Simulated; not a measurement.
**Energy ranking of MnSi₄C structures**

These are results of DFT PBE, scalar-relativistic, plane waves, PAW, not measurements. All cells share a 420 eV cutoff and Γ-centred k meshes spaced at most about 0.3 Å⁻¹ (about 0.25 or finer for metals, 2π included). Spin is collinear in cells that carry moments; the others ran without spin or lost their moments.

The zero of energy is the elements' standard structures at the same level; no fitted shifts are applied.

These are static total energies at zero pressure. The comparison covers the computed candidates alone. The reference form of C is held partly by dispersion forces, which this level lacks. The magnetic state reached may not be the lowest.

Invented guesses were relaxed alike, and ends that match in structure, energy and magnetic state were merged. ΔE counts from the first row. Coordination counts C or Si atoms around Mn (for each partner element, those within 1.25 times its shortest distance or 1.15 times the sum of covalent radii, where it is the nearest in units of that sum or under 1.3). The ends were matched against large subsets of the Crystallography Open Database and the Materials Project, so a missing match doesn't prove that a structure is unreported.

```json
{"#": "1", "reached from": "MgTiH4 type (P4/mmm)", "type and space group": "P4/mmm (No. 123)", "atoms": "6", "Å³/atom": "12.3", "coordination": "Mn 8", "ΔE (meV/atom)": "0", "gap on mesh (eV)": "0.00", "moments": "none", "in databases": "no match"}
{"#": "2", "reached from": "TaCrB4 type (P6/mmm)", "type and space group": "P6/mmm (No. 191)", "atoms": "6", "Å³/atom": "13.0", "coordination": "Mn 14", "ΔE (meV/atom)": "723", "gap on mesh (eV)": "0.00", "moments": "parallel, 2.7 μB", "in databases": "no match"}
{"#": "3", "reached from": "GdCu4Au type (F-43m)", "type and space group": "F-43m (No. 216)", "atoms": "6", "Å³/atom": "13.7", "coordination": "Mn 12", "ΔE (meV/atom)": "933", "gap on mesh (eV)": "0.00", "moments": "opposed, unequal moments (Mn +3.6, C -0.3 μB)", "in databases": "no match"}
```

The lowest: Space group P4/mmm (No. 123), tetragonal, a = 3.836 Å, c = 5.010 Å. Mn has 8 Si at 2.29 Å; Si has 2 C at 2.29 Å, 2 Mn at 2.29 Å, 2 Si at 2.50–2.51 Å and 4 Si at 2.71 Å; around C lie 8 Si at 2.29 Å. Its energy over the elements is +0.28 eV/atom. A positive value: parting into the elements would lower its energy. An observed structure of this formula, if there is one, may be missing.

```
CELL_PARAMETERS angstrom
3.83629 0.00000 0.00000
0.00000 3.83629 0.00000
0.00000 0.00000 5.00978
ATOMIC_POSITIONS crystal
Mn 0.50000 0.50000 0.50000
Si 0.00000 0.50000 0.75066
Si 0.50000 0.00000 0.75066
Si 0.00000 0.50000 0.24934
Si 0.50000 0.00000 0.24934
C 0.00000 0.00000 0.00000
```

The second: Space group P6/mmm (No. 191), hexagonal, a = 4.348 Å, c = 4.776 Å. Around Mn lie 2 C at 2.39 Å and 12 Si at 2.79 Å; around Si lie 5 Si at 2.36–2.51 Å, 3 C at 2.77 Å and 3 Mn at 2.79 Å; C is surrounded by 2 Mn at 2.39 Å and 12 Si at 2.77 Å. Counting C or Si atoms around Mn, the first has Mn 8 and the second has Mn 14. The first holds Si–Si chains (shortest 2.50 Å); the second holds Si–Si bonds in all directions (shortest 2.36 Å). Cells relaxed within their symmetry can be saddle points. Some candidate types were left out of the draw beforehand, so a known form may be missing.
